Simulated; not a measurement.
## Two states of EuTiC2

```
Eu C Ti
1.0
    -3.72335    0.00000    0.00000
     0.00000   -2.35330    3.15416
     0.00000    2.35330    3.15416
Eu C Ti
1 2 1
Direct
  0.00000 0.00000 0.00000
  0.50000 0.14500 0.45300
  0.50000 0.45300 0.14500
  0.50000 0.62200 0.62200
```

The numbers come from plane-wave PAW DFT: PBE, with U_eff = 5.27 eV on Eu f (all-electron-ortho-atomic projectors), 420 eV, 5×5×5 Γ-centred k points, cold occupations (width 0.0534 eV). Nothing was relaxed.

State A: no moments (no spin polarisation). State B: Eu1 up (collinear spin).

Which state is lower, and how do they differ?

State B is lower by 1757.0 meV an atom at zero smearing.

```
state  free energy (meV/atom)  largest moment in a small sphere (μB)  net moment (μB/cell)  gap on mesh (eV)  pressure (GPa)  largest force (eV/Å)
    A                  1757.0                                   0.00                  0.00             metal             7.1                  1.52
    B                     0.0                                   6.67                  6.63             metal            13.8                  2.11
```

Origin: a known structure type with other elements, at an estimated volume, so it need not be a known compound. Caveats: the k mesh is coarse if the cell is a metal; atoms or cell far from equilibrium; open f shell without moments.

Timing: of two timed runs behind this (inputs of 4 atoms), the shorter took 50 s of wall time and the longer 53 s, on one thread (processor not recorded). The program was a development build.
